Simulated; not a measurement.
# Single run: NbSiNi

The command:

```bash
dft run input.yaml --threads 1 --pin off --max-ram 2560MiB --backend cpu --events-out ev --progress --plain --runs-dir out
```

Input:

```yaml
crystal:
  lattice:
    - [3.531524, 0.0, 0.0]
    - [1.765762, -7.267288, 0.0]
    - [0.0, 0.0, -3.366186]
  atoms:
    - { symbol: Ni, position: [0.293, 0.414, 0.75] }
    - { symbol: Ni, position: [0.707, 0.586, 0.25] }
    - { symbol: Si, position: [0.46, 0.08, 0.75] }
    - { symbol: Si, position: [0.54, 0.92, 0.25] }
    - { symbol: Nb, position: [0.099, 0.802, 0.75] }
    - { symbol: Nb, position: [0.901, 0.198, 0.25] }
  symmetr: { tolerance: 0.0003 }
kpoints:
  mp_grid: { grid: [5, 5, 5], shift: [0, 0, 0] }
magnetization:
  spin_polarized: false
scf:
  occupations: { method: cold, width: 0.126 }
  max_iter: 50
hamiltonian:
  pseudopotentials: { kind: paw }
  xc: pbe
basis:
  ecutwfc: 420
output:
  forces: true
  stress: true
  eigenvalues: true
```

Origin of the cell: a known structure type with other elements, at an estimated volume, so it need not be a known compound.

Output:

```
Error: YAML parse error: error: line 13 column 3: unknown field `symmetr`, expected one of checkpoint, saddle_side, structure_sha256, lattice, periodic, space_group, setting, atoms, reduce_to_primitive, conventional_axes, supercell, defects, symmetry, host
  --> <input>:13:3
   |
11 |     - { symbol: Nb, position: [0.099, 0.802, 0.75] }
12 |     - { symbol: Nb, position: [0.901, 0.198, 0.25] }
13 |   symmetr: { tolerance: 0.0003 }
   |   ^ unknown field `symmetr`, expected one of checkpoint, saddle_side, structure_sha256, lattice, periodic, space_group, setting, atoms, reduce_to_primitive, conventional_axes, supercell, defects, symmetry, host
14 | kpoints:
15 |   mp_grid: { grid: [5, 5, 5], shift: [0, 0, 0] }
   |
```

Question: What went wrong?

Answer: It holds a misspelt key: `crystal.symmetry` typed as symmetr. The program refused the input.

Run time: the run behind this (6 atoms in its input) lasted 0.01 s of wall time on one thread of Arm Neoverse V1. The machine was shared, and the program was a development build.
